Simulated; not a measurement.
BiRh: one input, then a changed one

The cell was built from the zincblende type and relaxed in the same program; it needn't be a known or the stable phase. The listed cell was then made from it by scaling, straining or moving an atom.

First run: DFT, PBE, PAW with the program's default frozen-core files, scalar-relativistic.

Command: `dft run input.yaml --threads 1 --pin off --max-ram 2048MiB --backend cpu --events-out ev --progress --plain --runs-dir out` The run took 7.2 s on 1 thread of Intel(R) Xeon(R) 6975P-C (Granite Rapids), with other jobs on the host, peak memory 0.55 GiB.

```yaml
crystal:
  lattice:
    - [0.0, 3.0531315903, 3.0531315903]
    - [3.0531315903, 0.0, 3.0531315903]
    - [3.0531315903, 3.0531315903, 0.0]
  atoms:
    - { symbol: Rh, position: [-0.0131013023, 0.0131013023, 0.0131013023] }
    - { symbol: Bi, position: [0.25, 0.25, 0.25] }
kpoints:
  mp_grid: { grid: [9, 9, 9] }
scf:
  occupations: { method: fermi_dirac, width: 0.05 }
hamiltonian:
  xc: pbe
  pseudopotentials: { kind: paw }
output:
  forces: true
  stress: true
  eigenvalues: true
  efg: { contact_densities: true }
```

Result: converged; pressure 0.23 GPa; largest force 0.665 eV/Å; no gap on the k mesh; 6 SCF iterations.

Spin–orbit coupling is left out, though it moves levels of the heavy atoms by tenths of an eV or more.

The input is then changed:

```diff
@@ -10,5 +10,5 @@
   mp_grid: { grid: [9, 9, 9] }
 scf:
-  occupations: { method: fermi_dirac, width: 0.05 }
+  occupations: { method: cold, width: 0.15 }
 hamiltonian:
   xc: pbe
@@ -19,3 +19,5 @@
   eigenvalues: true
   efg: { contact_densities: true }
+basis:
+  xc_grid: 1
```

What does the second run give?

It converged; energy at zero smearing +0.5 meV/atom from the first run; pressure 0.22 GPa; largest force 0.658 eV/Å; no gap on the k mesh; 6 SCF iterations.
